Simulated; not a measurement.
Theory: DFT PBE, scalar-relativistic, plane waves, PAW. All cells share a 420 eV cutoff and Γ-centred k meshes spaced at most about 0.3 Å⁻¹ (about 0.25 or finer for metals, 2π included). No spin polarisation in the final relaxations.

These are static total energies at zero pressure.

Two forms of CdSeS3 were relaxed alike.

A.

```xyz
5
Lattice="4.8075 0.0000 0.0000 0.0000 4.8075 0.0000 0.0000 0.0000 4.8075" Properties=species:S:1:pos:R:3 pbc="T T T"
Cd    0.0000    0.0000    0.0000
Se    2.4038    2.4038    2.4038
S     2.4038    2.4038    0.0000
S     0.0000    2.4038    2.4038
S     2.4038    0.0000    2.4038
```

B.

```xyz
5
Lattice="3.2471 1.8747 3.1655 -3.2471 1.8747 3.1655 0.0000 -3.7494 3.1655" Properties=species:S:1:pos:R:3 pbc="T T T"
Cd    0.0000    0.0000    4.7482
Se    0.0000    0.0000    0.0000
S    -1.2705   -2.2005    4.7482
S     2.5409    0.0000    4.7482
S    -1.2705    2.2005    4.7482
```

Question: Which is lower in energy, and by how much?

Answer: B is lower, by 212 meV/atom. A has the cubic perovskite type, space group Pm-3m (No. 221), 22.2 Å³/atom and no gap on its mesh; B has space group R32 (No. 155), 23.1 Å³/atom and no gap. Counting S or Se atoms around Cd (for each partner element, those within 1.25 times its shortest distance or 1.15 times the sum of covalent radii, where it is the nearest in units of that sum or under 1.3; the shortest distance is added where it is long for a bond), A has Cd 12 from 3.4 Å and B has Cd 3. The lower one is the more open, so pressure narrows the difference. Even the lower one lies +0.26 eV/atom against the reference forms of the elements (uncorrected), so neither is stable at this level. In A, around Cd lie 12 S at 3.40 Å; Se is surrounded by 6 S at 2.40 Å; S has 2 Se at 2.40 Å, 4 Cd at 3.40 Å and 8 S at 3.40 Å. In B, Cd is surrounded by 3 S at 2.54 Å; Se has 6 S at 2.55 Å; S is surrounded by 1 Cd at 2.54 Å and 2 Se at 2.55 Å. Both come from invented guesses. A third cell relaxed alike, in Pmm2, lies 279 meV/atom below the lower of the two.

Cells relaxed within their symmetry can be saddle points.

Cost: 3 of the runs behind this (PBE cell relaxation; inputs of 5 atoms) took 32 s to 11 min of wall time each, on one thread of Arm Neoverse V2. Launch command: `dft run input.yaml --threads 1 --pin off --max-ram 2560MiB --backend cpu --events-out ev --progress --plain --runs-dir out`. The hosts were shared, and the program was a development build.
